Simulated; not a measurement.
All cells: G0W0@PBE, plasmon-pole screening, hard PAW set made for 700 eV; response cutoff 200 eV, empty bands to 200 eV, primitive cells on a 4×4×4 mesh, the pole fitted at a frequency of each cell's own, no spin-orbit coupling. Band edges are those of the mesh. The mesh is coarse, the sums aren't at the basis limit and many cells are compressed or hypothetical, so the values aren't those of the ambient crystals.

Q: Which cell has the G0W0 correction to the gap between the Kohn-Sham band edges equal to 1.50 eV?
A.
```
Ca O
1.0
     0.00000    2.32083    2.32083
     2.32083    0.00000    2.32083
     2.32083    2.32083    0.00000
Ca O
1 1
Direct
  0.00000 0.00000 0.00000
  0.50000 0.50000 0.50000
```
B.
```yaml
crystal:
  lattice:
    - [0.00000, 2.42500, 2.42500]
    - [2.42500, 0.00000, 2.42500]
    - [2.42500, 2.42500, 0.00000]
  atoms:
    - { symbol: Os, position: [0.00000, 0.00000, 0.00000] }
    - { symbol: O, position: [0.25000, 0.25000, 0.25000] }
    - { symbol: O, position: [0.75000, 0.75000, 0.75000] }
```
C.
```
Ca Se
1.0
     0.00000    2.85640    2.85640
     2.85640    0.00000    2.85640
     2.85640    2.85640    0.00000
Ca Se
1 1
Direct
  0.00000 0.00000 0.00000
  0.50000 0.50000 0.50000
```

A: C. The others: OsO2 0.90 eV, CaO 2.15 eV.

Model cells at fixed atoms, which needn't be the relaxed known crystals. OsO2: open d or f shells are treated without spin polarisation, so the state needn't be the lowest.
